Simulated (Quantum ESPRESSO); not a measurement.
# TiO (P1) in Quantum ESPRESSO: convergence with k mesh

Aim: find how far k mesh must go before the results for TiO settle, at PBE. This setting moves, with any that are tied to it; all else stays.

Program: Quantum ESPRESSO 7.5. These are calculated values, not measurements. Logs are shortened: lines on timing, memory, paths and dates and some standing lists are left out, and cuts for length are marked.

### Step 1. The cell of the first run

The typed cell holds 2 atoms: a = 3.492 Å, b = 3.492 Å, c = 3.492 Å, α = 60.00°, β = 60.00°, γ = 60.00°.

The cell comes from a database or a generator and needn't be the stable form of this composition.

The cell isn't the ideal one: atoms moved at random, drawn with an rms of 0.15 Å.

### Step 2. With k mesh 1 × 1 × 1

The input, pw.in:

```
&CONTROL
  calculation = 'scf'
  prefix = 'pwscf'
  outdir = './tmp'
  pseudo_dir = './pseudo'
  tprnfor = .true.
  tstress = .true.
  disk_io = 'nowf'
/
&SYSTEM
  ibrav = 0
  nat = 2
  ntyp = 2
  ecutwfc = 92
  nbnd = 15
  occupations = 'smearing'
  smearing = 'mv'
  degauss = 0.00367493
/
&ELECTRONS
  conv_thr = 4d-10
  electron_maxstep = 120
  mixing_beta = 0.5
/
ATOMIC_SPECIES
Ti    47.8670 Ti.upf
O     15.9990 O.upf
CELL_PARAMETERS angstrom
   0.0000000000    2.4692916300    2.4692916300
   2.4692916300    0.0000000000    2.4692916300
   2.4692916300    2.4692916300    0.0000000000
ATOMIC_POSITIONS crystal
Ti    -0.0537940000    0.0104340000   -0.0054640000
O      0.2740890000    0.2354660000    0.2242720000
K_POINTS automatic
1 1 1 0 0 0
```

Potentials or basis: PseudoDojo 0.4 SR PBE stringent.

Launch:

```sh
$ OMP_NUM_THREADS=1 pw.x -in pw.in > pw.out
```

Wall time 1.6 s (1 thread of Intel Xeon Platinum 8488C (Sapphire Rapids), shared host); peak memory 0.06 GiB.

The run ended with an error.

### Step 3. With k mesh 2 × 2 × 2

Edit pw.in of step 2 so:

```diff
@@ -35,2 +35,2 @@
 K_POINTS automatic
-1 1 1 0 0 0
+2 2 2 0 0 0
```

Potentials or basis: PseudoDojo 0.4 SR PBE stringent.

Launch:

```sh
$ OMP_NUM_THREADS=1 pw.x -in pw.in > pw.out
```

Run time: 5.5 s. Hardware: 1 thread of Intel Xeon Platinum 8488C (Sapphire Rapids), shared host; peak memory 0.06 GiB.

What came out:

| Item | Value |
| --- | --- |
| Free energy | -2068.0768 eV |
| Pressure | -15.6 GPa |
| Largest force | 1.335 eV/Å |
| Band gap on the k mesh | 0.14 eV, indirect (least direct gap 0.19 eV) |

### Step 4. With k mesh 3 × 3 × 3

Edit pw.in of step 3 so:

```diff
@@ -35,2 +35,2 @@
 K_POINTS automatic
-2 2 2 0 0 0
+3 3 3 0 0 0
```

Launch:

```sh
$ OMP_NUM_THREADS=1 pw.x -in pw.in > pw.out
```

Run time: 8.9 s. Hardware: 1 thread of Intel Xeon Platinum 8488C (Sapphire Rapids), shared host; peak memory 0.07 GiB.

What came out:

```
Free energy            : -2068.1942 eV
Pressure               : -19.3 GPa
Largest force          : 0.429 eV/Å
Band gap on the k mesh : 0.06 eV, indirect (least direct gap 0.45 eV)
```

### Step 5. With k mesh 4 × 4 × 4

Edit pw.in of step 4 so:

```diff
@@ -35,2 +35,2 @@
 K_POINTS automatic
-3 3 3 0 0 0
+4 4 4 0 0 0
```

Launch:

```sh
$ OMP_NUM_THREADS=1 pw.x -in pw.in > pw.out
```

Wall time 21 s (1 thread of Intel Xeon Platinum 8488C (Sapphire Rapids), shared host); peak memory 0.08 GiB.

What came out:

| Item | Value |
| --- | --- |
| Free energy | -2068.1042 eV |
| Pressure | -19.1 GPa |
| Largest force | 0.372 eV/Å |
| Band gap on the k mesh | none (metal or under the smearing width) |

### Step 6. With k mesh 5 × 5 × 5

Edit pw.in of step 5 so:

```diff
@@ -35,2 +35,2 @@
 K_POINTS automatic
-4 4 4 0 0 0
+5 5 5 0 0 0
```

Potentials or basis: PseudoDojo 0.4 SR PBE stringent.

Launch:

```sh
$ OMP_NUM_THREADS=1 pw.x -in pw.in > pw.out
```

Run time: 36 s. Hardware: 1 thread of Intel Xeon Platinum 8488C (Sapphire Rapids), shared host; peak memory 0.1 GiB.

The run converged. Its results:

```yaml
Free_energy: -2068.0920 eV
Pressure: -18.8 GPa
Largest_force: 0.418 eV/Å
Band_gap_on_the_k_mesh: none (metal or under the smearing width)
```

### Step 7. With k mesh 6 × 6 × 6

Edit pw.in of step 6 so:

```diff
@@ -35,2 +35,2 @@
 K_POINTS automatic
-5 5 5 0 0 0
+6 6 6 0 0 0
```

Launch:

```sh
$ OMP_NUM_THREADS=1 pw.x -in pw.in > pw.out
```

Wall time 66 s (1 thread of Intel Xeon Platinum 8488C (Sapphire Rapids), shared host); peak memory 0.13 GiB.

It converged, with:

| Item | Value |
| --- | --- |
| Free energy | -2068.0906 eV |
| Pressure | -18.8 GPa |
| Largest force | 0.359 eV/Å |
| Band gap on the k mesh | none (metal or under the smearing width) |

### Step 8. With k mesh 7 × 7 × 7

Edit pw.in of step 7 so:

```diff
@@ -35,2 +35,2 @@
 K_POINTS automatic
-6 6 6 0 0 0
+7 7 7 0 0 0
```

Launch:

```sh
$ OMP_NUM_THREADS=1 pw.x -in pw.in > pw.out
```

Wall time 98 s (1 thread of Intel Xeon Platinum 8488C (Sapphire Rapids), shared host); peak memory 0.17 GiB.

Results (log left out):

```
Free energy            : -2068.0889 eV
Pressure               : -18.7 GPa
Largest force          : 0.355 eV/Å
Band gap on the k mesh : none (metal or under the smearing width)
```

### Step 9. With k mesh 8 × 8 × 8

Edit pw.in of step 8 so:

```diff
@@ -35,2 +35,2 @@
 K_POINTS automatic
-7 7 7 0 0 0
+8 8 8 0 0 0
```

Potentials or basis: PseudoDojo 0.4 SR PBE stringent.

Launch:

```sh
$ OMP_NUM_THREADS=1 pw.x -in pw.in > pw.out
```

pw.out:

```text
This program is part of the open-source Quantum ESPRESSO suite
     for quantum simulation of materials; please cite
[... 6 lines left out ...]
     --------------------
     sticks:   dense  smooth     PW     G-vecs:    dense   smooth      PW
     Sum        1111    1111    313                24213    24213    3839

     Using Slab Decomposition

     bravais-lattice index     =            0
     lattice parameter (alat)  =       6.5991  a.u.
     unit-cell volume          =     203.2094 (a.u.)^3
     number of atoms/cell      =            2
     number of atomic types    =            2
     number of electrons       =        18.00
     number of Kohn-Sham states=           15
     kinetic-energy cutoff     =      92.0000  Ry
     charge density cutoff     =     368.0000  Ry
     scf convergence threshold =      4.0E-10
     mixing beta               =       0.5000
     number of iterations used =            8  plain     mixing
     Exchange-correlation= PBE
                           (   1   4   3   4   0   0   0)

     celldm(1)=   6.599123  celldm(2)=   0.000000  celldm(3)=   0.000000
     celldm(4)=   0.000000  celldm(5)=   0.000000  celldm(6)=   0.000000

     crystal axes: (cart. coord. in units of alat)
               a(1) = (   0.000000   0.707107   0.707107 )
               a(2) = (   0.707107   0.000000   0.707107 )
               a(3) = (   0.707107   0.707107   0.000000 )

     reciprocal axes: (cart. coord. in units 2 pi/alat)
               b(1) = ( -0.707107  0.707107  0.707107 )
               b(2) = (  0.707107 -0.707107  0.707107 )
               b(3) = (  0.707107  0.707107 -0.707107 )

     PseudoPot. # 1 for Ti read from file:
     Ti.upf
     Pseudo is Norm-conserving + core correction, Zval = 12.0
     Generated using ONCVPSP code by D. R. Hamann
     Using radial grid of 1586 points,  6 beta functions with:
                l(1) =   0
                l(2) =   0
                l(3) =   1
                l(4) =   1
                l(5) =   2
                l(6) =   2

     PseudoPot. # 2 for O  read from file:
     O.upf
     Pseudo is Norm-conserving + core correction, Zval =  6.0
     Generated using ONCVPSP code by D. R. Hamann
     Using radial grid of  936 points,  5 beta functions with:
                l(1) =   0
                l(2) =   0
                l(3) =   1
                l(4) =   1
                l(5) =   2

     atomic species   valence    mass     pseudopotential
     Ti               12.00    47.86700     Ti( 1.00)
     O                 6.00    15.99900     O ( 1.00)

     No symmetry found

   Cartesian axes

     site n.     atom                  positions (alat units)
         1        Ti     tau(   1) = (   0.0035143  -0.0419017  -0.0306602  )
         2        O      tau(   2) = (   0.3250839   0.3523944   0.3603098  )

     number of k points=   260  Marzari-Vanderbilt smearing, width (Ry)=  0.0037

     Number of k-points >= 100: set verbosity='high' to print them.

     Dense  grid:    24213 G-vectors     FFT dimensions: (  45,  45,  45)

     Initial potential from superposition of free atoms

     starting charge      17.9984, renormalised to      18.0000
     Starting wfcs are   14 randomized atomic wfcs +    1 random wfcs

     Self-consistent Calculation

     iteration #  1     ecut=    92.00 Ry     beta= 0.50
     Davidson diagonalization with overlap
     ethr =  1.00E-02,  avg # of iterations =  4.9

     total energy              =    -151.72692111 Ry
     estimated scf accuracy    <       0.61994185 Ry

     iteration #  2     ecut=    92.00 Ry     beta= 0.50
     Davidson diagonalization with overlap
     ethr =  3.44E-03,  avg # of iterations =  2.1

     total energy              =    -151.73743859 Ry
     estimated scf accuracy    <       1.53896323 Ry

     iteration #  3     ecut=    92.00 Ry     beta= 0.50
     Davidson diagonalization with overlap
     ethr =  3.44E-03,  avg # of iterations =  2.0

     total energy              =    -151.99990519 Ry
     estimated scf accuracy    <       0.02960548 Ry

     iteration #  4     ecut=    92.00 Ry     beta= 0.50
     Davidson diagonalization with overlap
     ethr =  1.64E-04,  avg # of iterations =  1.9

     total energy              =    -152.00085376 Ry
     estimated scf accuracy    <       0.00400537 Ry

     iteration #  5     ecut=    92.00 Ry     beta= 0.50
     Davidson diagonalization with overlap
     ethr =  2.23E-05,  avg # of iterations =  2.6

     total energy              =    -152.00159763 Ry
     estimated scf accuracy    <       0.00235864 Ry

     iteration #  6     ecut=    92.00 Ry     beta= 0.50
     Davidson diagonalization with overlap
     ethr =  1.31E-05,  avg # of iterations =  1.1

     total energy              =    -152.00185402 Ry
     estimated scf accuracy    <       0.00003738 Ry

     iteration #  7     ecut=    92.00 Ry     beta= 0.50
     Davidson diagonalization with overlap
     ethr =  2.08E-07,  avg # of iterations =  2.1

     total energy              =    -152.00185932 Ry
     estimated scf accuracy    <       0.00000177 Ry

     iteration #  8     ecut=    92.00 Ry     beta= 0.50
     Davidson diagonalization with overlap
     ethr =  9.85E-09,  avg # of iterations =  2.1

     total energy              =    -152.00185966 Ry
     estimated scf accuracy    <       0.00000012 Ry

     iteration #  9     ecut=    92.00 Ry     beta= 0.50
     Davidson diagonalization with overlap
     ethr =  6.81E-10,  avg # of iterations =  2.0

     total energy              =    -152.00185968 Ry
     estimated scf accuracy    <          5.8E-09 Ry

     iteration # 10     ecut=    92.00 Ry     beta= 0.50
     Davidson diagonalization with overlap
     ethr =  3.21E-11,  avg # of iterations =  2.0

     total energy              =    -152.00185968 Ry
     estimated scf accuracy    <          9.7E-10 Ry

     iteration # 11     ecut=    92.00 Ry     beta= 0.50
     Davidson diagonalization with overlap
     ethr =  5.41E-12,  avg # of iterations =  1.2

     End of self-consistent calculation

     Number of k-points >= 100: set verbosity='high' to print the bands.

     the Fermi energy is    10.1113 ev

!    total energy              =    -152.00185968 Ry
     estimated scf accuracy    <          5.7E-11 Ry
     smearing contrib. (-TS)   =      -0.00010334 Ry
     internal energy E=F+TS    =    -152.00175634 Ry

     The total energy is F=E-TS. E is the sum of the following terms:
     one-electron contribution =     -64.24199860 Ry
     hartree contribution      =      38.41796547 Ry
     xc contribution           =     -25.72416207 Ry
     ewald contribution        =    -100.45356113 Ry

     convergence has been achieved in  11 iterations

     Forces acting on atoms (cartesian axes, Ry/au):

     atom    1 type  1   force =    -0.00942474    0.00655078    0.00729458
     atom    2 type  2   force =     0.00942474   -0.00655078   -0.00729458

     Total force =     0.019233     Total SCF correction =     0.000002

     Computing stress (Cartesian axis) and pressure

          total   stress  (Ry/bohr**3)                   (kbar)     P=     -188.11
  -0.00129870  -0.00012306  -0.00011464         -191.05      -18.10      -16.86
  -0.00012306  -0.00126181   0.00014249          -18.10     -185.62       20.96
  -0.00011464   0.00014249  -0.00127574          -16.86       20.96     -187.67

=------------------------------------------------------------------------------=
   JOB DONE.
=------------------------------------------------------------------------------=
```

It took 2.5 min on 1 thread of Intel Xeon Platinum 8488C (Sapphire Rapids), shared host; peak memory 0.24 GiB.

What came out:

```yaml
Free_energy: -2068.0907 eV
Pressure: -18.8 GPa
Largest_force: 0.350 eV/Å
Band_gap_on_the_k_mesh: none (metal or under the smearing width)
```

### Step 10. Result

```csv
k mesh,"energy less the tightest run, at zero smearing (meV/atom)",pressure (GPa),largest force (eV/Å),gap on the mesh (eV),SCF cycles,CPU time (s),peak memory (GiB)
1 × 1 × 1,crashed,-,-,-,-,-,-
2 × 2 × 2,6.94,-15.58,1.335,0.144,11,5.5,0.06
3 × 3 × 3,-51.75,-19.32,0.429,0.055,11,8.9,0.07
4 × 4 × 4,-6.76,-19.09,0.372,0.000,11,21,0.08
5 × 5 × 5,-0.66,-18.82,0.418,0.000,11,36,0.1
6 × 6 × 6,0.03,-18.77,0.359,0.000,11,66,0.13
7 × 7 × 7,0.86,-18.75,0.355,0.000,11,98,0.17
8 × 8 × 8,0.00,-18.81,0.350,0.000,11,150,0.24
```

Against the tightest run, the energy stays within 1 meV/atom from 5 × 5 × 5 on; the pressure stays within 0.1 GPa from 5 × 5 × 5 on; the largest force stays within 0.005 eV/Å from 7 × 7 × 7 on; the gap on the mesh stays within 0.01 eV from 4 × 4 × 4 on. Meshes of other sizes hit other points, so gaps and Fermi surfaces needn't settle smoothly. The tightest run that finished is the yardstick and may itself not be fully converged.

Caveats: semilocal functionals often make such compounds metallic where correlation or magnetic order opens a gap, which also shifts bond lengths.
